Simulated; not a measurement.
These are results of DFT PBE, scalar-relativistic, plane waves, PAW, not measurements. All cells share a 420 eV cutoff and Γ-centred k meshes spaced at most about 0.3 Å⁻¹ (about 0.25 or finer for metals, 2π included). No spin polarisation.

These are static total energies at zero pressure.

Two relaxed structures of BiP₃S₂:

A.

```yaml
crystal:
  lattice:
    - [9.36841, 0.00000, 0.00000]
    - [0.00000, 3.68289, 0.00000]
    - [-0.05719, 0.00000, 10.85553]
  atoms:
    - { symbol: Bi, position: [0.93581, 0.25000, 0.82228] }
    - { symbol: Bi, position: [0.06419, 0.75000, 0.17772] }
    - { symbol: P, position: [0.56027, 0.25000, 0.78969] }
    - { symbol: P, position: [0.43506, 0.75000, 0.70351] }
    - { symbol: P, position: [0.08826, 0.75000, 0.70444] }
    - { symbol: P, position: [0.43973, 0.75000, 0.21031] }
    - { symbol: P, position: [0.91173, 0.25000, 0.29556] }
    - { symbol: P, position: [0.56494, 0.25000, 0.29649] }
    - { symbol: S, position: [0.73104, 0.25000, 0.66261] }
    - { symbol: S, position: [0.26325, 0.75000, 0.83347] }
    - { symbol: S, position: [0.26896, 0.75000, 0.33739] }
    - { symbol: S, position: [0.73675, 0.25000, 0.16653] }
```

B.

```yaml
crystal:
  lattice:
    - [11.03629, 0.00000, 0.00000]
    - [0.00000, 3.51575, 0.00000]
    - [-1.00349, 0.00000, 6.58370]
  atoms:
    - { symbol: Bi, position: [0.99125, 0.92441, 0.10084] }
    - { symbol: Bi, position: [0.99125, 0.07559, 0.60084] }
    - { symbol: P, position: [0.62611, 0.72682, 0.39085] }
    - { symbol: P, position: [0.62611, 0.27318, 0.89085] }
    - { symbol: P, position: [0.50054, 0.20901, 0.47172] }
    - { symbol: P, position: [0.50054, 0.79099, 0.97172] }
    - { symbol: P, position: [0.37230, 0.19867, 0.16510] }
    - { symbol: P, position: [0.37230, 0.80133, 0.66510] }
    - { symbol: S, position: [0.24419, 0.79420, 0.23250] }
    - { symbol: S, position: [0.24419, 0.20580, 0.73250] }
    - { symbol: S, position: [0.76515, 0.29199, 0.13991] }
    - { symbol: S, position: [0.76515, 0.70801, 0.63991] }
```

**Question.** Which would you expect to be lower, and how large is the difference?

**Answer.** B is lower, by 10 meV/atom. A has space group P2_1/m (No. 11), 31.2 Å³/atom and no gap on its mesh; B has space group Pc (No. 7), 21.3 Å³/atom and no gap. The shortest distance is 2.12 Å (P–S) in A and 2.08 Å (P–S) in B. A holds P–P chains (shortest 2.37 Å); B holds P–P nets (shortest 2.30 Å). Even the lower one lies +0.03 eV/atom against the reference forms of the elements (uncorrected), so neither is stable at this level. In A, Bi has 1 S at 2.58 Å and 2 P at 2.66 Å; P on its first site is surrounded by 1 S at 2.12 Å and 2 P at 2.37 Å; around S on its first site lie 1 P at 2.12 Å and 1 Bi at 2.58 Å; 3 more sites not described. In B, around Bi lie 2 S at 2.83–2.86 Å, 2 Bi at 3.37 Å and 1 S at 3.38 Å; around P on its first site lie 1 S at 2.08 Å and 2 P at 2.30–2.40 Å; around S on its first site lie 1 P at 2.10 Å, 1 P at 2.60 Å and 1 Bi at 2.83 Å; 3 more sites not described. Origin: A, invented; B, invented, then shaken at random and relaxed again.

For metals, differences of a few meV/atom aren't resolved. Weakly bound directions are ill-defined at this level, which has no dispersion term (P2_1/m), and this can change margins and order among such cells. These runs have no spin–orbit coupling, which can matter for Bi. Cells relaxed within their symmetry can be saddle points.
